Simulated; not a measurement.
Structure relaxation of PtRh

All numbers below come from DFT PBE, scalar-relativistic, plane waves, PAW. Cutoff 420 eV, Γ-centred k mesh, Gaussian smearing, no spin polarisation in the final step.

PtRh was placed on the CuAu (L1_0) structure type (P4/mmm, No. 123), with Pt in place of Cu, Rh in place of Au, at a guessed volume.

```
Rh Pt
1.0
     2.83343    0.00000    0.00000
     0.00000    2.83343    0.00000
     0.00000    0.00000    3.71381
Rh Pt
1 1
Direct
  0.00000 0.00000 0.00000
  0.50000 0.50000 0.50000
```

Cell and atoms relax at zero pressure; the relaxation can't lower the symmetry of the start.

Energies over the elements count from the elements' standard structures at the same level, with no empirical corrections.

Question: Which crystal results?

Answer: It keeps P4/mmm (No. 123). The result has the CuAu (L1_0) structure. Conventional cell: a = 2.761 Å, c = 3.891 Å. Around Rh lie 8 Pt at 2.76 Å and 4 Rh at 2.76 Å; around Pt lie 8 Rh at 2.76 Å and 4 Pt at 2.76 Å.

```cif
data_structure
_symmetry_space_group_name_H-M 'P4/mmm'
_symmetry_Int_Tables_number 123
_cell_length_a 2.7606
_cell_length_b 2.7606
_cell_length_c 3.8915
_cell_angle_alpha 90.000
_cell_angle_beta 90.000
_cell_angle_gamma 90.000
_cell_volume 29.66
loop_
_atom_site_label
_atom_site_type_symbol
_atom_site_symmetry_multiplicity
_atom_site_Wyckoff_symbol
_atom_site_fract_x
_atom_site_fract_y
_atom_site_fract_z
_atom_site_occupancy
Rh1 Rh 1 a 0.00000 0.00000 0.00000 1
Pt1 Pt 1 d 0.50000 0.50000 0.50000 1
```

Question: What are its volume, energy, density and gap?

Answer: The volume per atom is 14.83 Å³. The density is 16.69 g/cm³, the energy over the elements is -0.01 eV/atom and the gap on the 20×20×16 mesh is 0 eV (a metal).

The final run used a 20×20×16 mesh on its 2-atom cell and 0.10 eV smearing. For metals, differences of a few meV/atom aren't resolved. Spin–orbit coupling is left out. A structure relaxed within its symmetry needn't be a true minimum.

Cost: 2 runs of about 2 core-minutes in all, on Intel Xeon Processor @ 2.70GHz (shared hosts).